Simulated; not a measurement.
Cs, A15: geometry optimisation

Theory: DFT, LDA (PW92), plane waves (420 eV) with PAW, scalar-relativistic. (PAW data from PBE, frozen cores regenerated.)

k-point mesh 3×3×3, Fermi-Dirac smearing 0.1 eV, no spin polarisation. Cell and atoms relax.

Starting structure:

```xyz
8
Lattice="9.5958 0.0000 0.0000 0.0000 9.5958 0.0000 0.0000 0.0000 9.5958" Properties=species:S:1:pos:R:3 pbc="T T T"
Cs    0.0000    0.0000    0.0000
Cs    4.7979    4.7979    4.7979
Cs    2.3990    0.0000    4.7979
Cs    7.1969    0.0000    4.7979
Cs    4.7979    2.3990    0.0000
Cs    4.7979    7.1969    0.0000
Cs    0.0000    4.7979    2.3990
Cs    0.0000    4.7979    7.1969
```

What cell does the relaxation end in?

Pm-3n with a = 9.189 Å; 96.97 Å³ per atom against 110.45 at the start (-12.2 %).

How much energy does the relaxation gain?

12.1 meV per atom.

Time and hardware: the run behind this (8 atoms in its input) took 72 s of wall time on 2 threads (processor not recorded). The program was a development build.
